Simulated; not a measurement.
Level of theory: DFT PBE, scalar-relativistic, plane waves, PAW. Settings: cutoff 420 eV, Γ-centred meshes spaced at most about 0.3 Å⁻¹, and about 0.25 Å⁻¹ or finer for metals (2π included), Gaussian smearing. No spin polarisation.

Temperature and zero-point effects are left out.

Problem. Which of these relaxed structures of Ga2B is the lowest in energy?
1. Space group P6/mmm (No. 191), hexagonal, a = 4.418 Å, c = 2.628 Å. Ga has 5 Ga at 2.55–2.63 Å and 3 B at 2.55 Å; around B lie 6 Ga at 2.55 Å and 2 B at 2.63 Å.
2. Space group I4/mmm (No. 139), tetragonal, a = 4.212 Å, c = 5.569 Å. Ga is surrounded by 2 B at 2.11 Å; B has 4 Ga at 2.11 Å.

Solution. 2. The other, cell 1, lies 234 meV/atom higher. Counting B atoms around Ga (those within 1.25 times the shortest such distance or 1.15 times the sum of covalent radii; the shortest distance is added where it is long for a bond): cell 2 has Ga 2; cell 1 has Ga 3 from 2.6 Å. Both come from invented guesses. The lowest form computed isn't among them: it has the anti-cadmium iodide type, space group P-3m1 (No. 164), 14.6 Å³/atom and lies 265 meV/atom below the best shown. Even the lowest of the cells shown lies +0.72 eV/atom against the elements.

Cells relaxed within their symmetry can be saddle points. Some types were kept out of the candidates beforehand, so the set may lack a known form.
